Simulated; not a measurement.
input.yaml

```yaml
crystal:
  lattice:
    - [-1.4310270181, 1.4310270181, 1.4310270181]
    - [1.4310270181, -1.4310270181, 1.4310270181]
    - [1.4310270181, 1.4310270181, -1.4310270181]
  atoms:
    - { symbol: Ni, position: [0.0, 0.0, 0.0] }
hamiltonian:
  xc: r2scan
  pseudopotentials:
    kind: paw
    paw:
      Ni: "pseudopotentials/Ni.paw"
basis:
  ecutwfc: 500
  fft_grid_basis: typed
kpoints:
  mp_grid: { grid: [18, 18, 18], shift: [0, 0, 0] }
magnetization:
  spin_polarized: false
scf:
  occupations: { method: fermi_dirac, width: 0.1 }
  lower_state_search: "off"
output:
  stress: true
```

Output

```
Engine: dft, x86_64-unknown-linux-gnu
Pseudopotentials: kind: paw
Pseudopotential: Ni, paw, valence charge 18, recommended cutoff 500 eV (meta_gga) 
Functional definition: r2SCAN
  parameter k0 = 0.174
  parameter k1 = 0.065
  parameter a1 = 4.9479
  exchange = r2scan_x(k0 = k0, k1 = k1, a1 = a1)
  correlation = r2scan_c
Crystal: 1 atoms, lattice volume = 11.722 Å³
Basis set: ecut = 500 eV, 321 PW (Γ), exchange–correlation on 80×80×80 points (64 copies of the dense FFT grid, shifted against one another)
Bands: 13, of which v1, the nominal top of the filled ones, is band 9 counted from 1 (8 counted from 0)
Symmetry: 48 space group operations
Space group: Im-3m (ITA 229), of the structure as read, at distance tolerance 2.3e-5 Å
k-points: 195 of 5832
Non-local potential: Ni, projectors of the file, l = 0: 3, l = 1: 2, l = 2: 3, l = 3: 1
PAW form: soft (Blöchl's): semilocal exchange-correlation on the pseudo side does not see the compensation charge
PAW frozen core: Ni, regenerated for the run's functional (the file was generated under x = pbe(κ = 0.804, μ = 0.2195149727645171), c = pbe(β = 0.06672455060314922))
PAW one-centre angular grid: Ni, 590 points (default); XC on 160 Gauss nodes
Initial density: superposition of atomic densities (neutral atoms: chi_scale 0, normalization atom), corrected by the library's trained network
Initial wavefunctions: pseudopotential atomic-orbital guess
Functional: x = r2scan, c = r2scan; τ floored in thin density (d = 2e-4 eV/Å³)
SCF iter   1: F=-5845.048016 eV  HF=-5845.014367 eV  |F-HF|=3.36e-2  |Δ(HF+E_count)|=         —  Δρ=2.01e-2  dr2=2.70e-2  dr2_τ=2.66e-2  ethr=1.77e-3  ⟨swp⟩=5.3  Hψ=13899  notcnv=0
SCF iter   2: F=-5845.046132 eV  HF=-5845.061724 eV  |F-HF|=1.56e-2  |Δ(HF+E_count)|=   4.74e-2  Δρ=1.36e-2  dr2=1.06e-2  dr2_τ=3.25e-4  ethr=1.50e-4  ⟨swp⟩=2.5  Hψ=7093  notcnv=0
SCF iter   3: F=-5845.056106 eV  HF=-5845.059496 eV  |F-HF|=3.39e-3  |Δ(HF+E_count)|=   2.23e-3  Δρ=9.54e-3  dr2=6.20e-3  dr2_τ=3.06e-5  ethr=5.87e-5  ⟨swp⟩=2.4  Hψ=5360  notcnv=0
SCF iter   4: F=-5845.058768 eV  HF=-5845.058895 eV  |F-HF|=1.27e-4  |Δ(HF+E_count)|=   6.01e-4  Δρ=1.46e-3  dr2=1.18e-4  dr2_τ=4.82e-6  ethr=3.45e-5  ⟨swp⟩=2.1  Hψ=4464  notcnv=0
SCF iter   5: F=-5845.058728 eV  HF=-5845.058920 eV  |F-HF|=1.92e-4  |Δ(HF+E_count)|=   2.51e-5  Δρ=1.82e-3  dr2=2.23e-4  dr2_τ=9.98e-7  ethr=6.54e-7  ⟨swp⟩=1.3  Hψ=3511  notcnv=0
SCF iter   6: F=-5845.058856 eV  HF=-5845.058891 eV  |F-HF|=3.47e-5  |Δ(HF+E_count)|=   2.92e-5  Δρ=7.87e-4  dr2=4.20e-5  dr2_τ=3.57e-7  ethr=6.54e-7  ⟨swp⟩=2.0  Hψ=4198  notcnv=0
SCF iter   7: F=-5845.058884 eV  HF=-5845.058886 eV  |F-HF|=1.77e-6  |Δ(HF+E_count)|=   5.11e-6  Δρ=1.79e-4  dr2=2.30e-6  dr2_τ=2.03e-8  ethr=2.33e-7  ⟨swp⟩=2.1  Hψ=3452  notcnv=0
SCF iter   8: F=-5845.058885 eV  HF=-5845.058885 eV  |F-HF|=1.47e-8  |Δ(HF+E_count)|=   2.46e-7  Δρ=1.82e-5  dr2=2.75e-8  dr2_τ=3.51e-10  ethr=5.56e-10  ⟨swp⟩=4.0  Hψ=11542  notcnv=0
SCF 1 converged in 8 iterations: F = -5845.058885 eV  dr2 = 2.75e-8
SCF converged after 8 iterations
Free energy (F): -5845.058885 eV
Harris-Foulkes:  -5845.058885 eV  (|F-HF|=1.47e-8)
Internal energy: -5844.990837 eV  (E = F + TS)
E sigma→0 (E₀):  -5845.024861 eV
Entropy (-TS):   -0.068049 eV (-68.049 meV/atom)
Fermi energy:    16.102322 eV
--- Per-component energies (eV) ---
  E_band       = -334.608187
  E_kinetic    = 281.040326
  E_local      = -3569.509473  (includes V_loc(G=0)·N_el)
  E_nonlocal   = 642.687598
  E_hartree    = 1491.172840
  E_xc         = -77.695431
  E_vxc        = -115.245428  (∫ρ·V_xc dr)
  E_paw        = -1646.197302  (= ΣΔE_a)
  E_vpaw       = -564.444082  (= ΣTr[D̂ρ^β])
  E_aug_tail   = 0.000227  (compensation charges beyond the density's cutoff)
  E_vtau       = 8.504300  (kinetic-family band-sum trace: ∫τ·v_τ [+ j·A + Jᵃ·Aᵃ] dr)
  E_ewald      = -2966.189552
  E_core_change = -0.300069  (= ΣΔE_core)
  E_smearing   = -0.068049  (= −TS)
  E_closure    = 0.000000  (closes the sum)
  Σ components = -5845.058885   (vs F -5845.058885, Δ=0.00e0)
--- Stress (GPa, compression-positive) ---
      -19.324277       0.000000      -0.000000
        0.000000     -19.324277      -0.000000
        0.000000       0.000000     -19.324277
  P = ⅓ Tr σ = -19.3243 GPa (-193.243 kbar)
```

Launched by

```sh
dft run input.yaml --threads 1 --pin off --max-ram 3584MiB --backend cpu --events-out ev --progress --plain --runs-dir out
```

On 1 thread of Intel(R) Xeon(R) Platinum 8259CL CPU @ 2.50GHz (Skylake/Cascade Lake) (shared host) this took about 5.3 s of wall time and 5.2 s of CPU time.
